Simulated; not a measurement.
CrN:

```
CELL_PARAMETERS angstrom
2.50869 0.00000 0.00000
0.00000 2.50869 0.00000
0.00000 0.00000 2.50869
ATOMIC_POSITIONS crystal
Cr 0.50000 0.50000 0.50000
N 0.00000 0.00000 0.00000
```

The cell was built by a generator and needn't be a form met in nature.

| Property | Result |
| --- | --- |
| Program | unnamed code |
| Task | relaxation of cell and atoms |
| Functional | r2SCAN |
| Potentials or basis | built-in PAW |
| Cutoff | 500 eV (not typed: the program's choice for these potentials) |
| k mesh | 11 × 11 × 11 |
| Occupations | fermi-dirac, width 0.05 eV |
| Spin | collinear spin, ferromagnetic start |
| Starting moments | [3.0, 0.0] μB |
| Hubbard terms | Cr d U = 8 eV |

At the start: volume 7.89 Å³/atom.

**Question.** How do energy, volume and symmetry change on relaxing?

**Answer.** It ends after 10 steps and the volume is 11.31 Å³/atom (+43.2 %); space group Pm-3m (No. 221, to 0.05 Å); moment 3.00 μB per cell.

Step by step:
```
step  energy change (eV)  largest force (eV/Å)  volume (Å³)
   1              0.0000                0.0000        15.79
   2             -0.8046                0.0000        18.09
   3             -1.1391                0.0000        20.50
   4             -1.1996                0.0000        22.45
   5             -1.1996                0.0000        22.41
   6             -1.2147                0.0000        22.41
   7             -1.2151                0.0000        22.59
   8             -1.2151                0.0000        22.61
   9             -1.2152                0.0000        22.61
  10             -1.2152                0.0000        22.61
```

Final structure:
```
Cr N
1.0
     2.82772    0.00000    0.00000
     0.00000    2.82772    0.00000
     0.00000    0.00000    2.82772
Cr N
1 1
Direct
  0.50000 0.50000 0.50000
  0.00000 0.00000 0.00000
```

Caveat: the magnetic or orbital state may not be the lowest; the electronic state changed during the relaxation; the volume moved by over 15 %; the plane-wave basis is chosen anew once the cell has moved, so the energies of steps on either side of that aren't comparable; a cell with one magnetic atom can't hold antiferromagnetic order, which such compounds often take; the PAW data sets come from PBE, with cores solved anew for the run's functional, which leaves a small shift of forces and pressure.

Cost: the r2SCAN+U cell relaxation behind this (2 atoms in its input) took 36 s of wall time on 2 threads of Arm Neoverse V2, with a peak memory of 0.41 GiB. Launch command: `dft run input.yaml --threads 2 --pin off --max-ram 5632MiB --backend cpu --events-out ev --progress --plain --runs-dir out`. The host was shared, so the time is rough. The program was a development build.
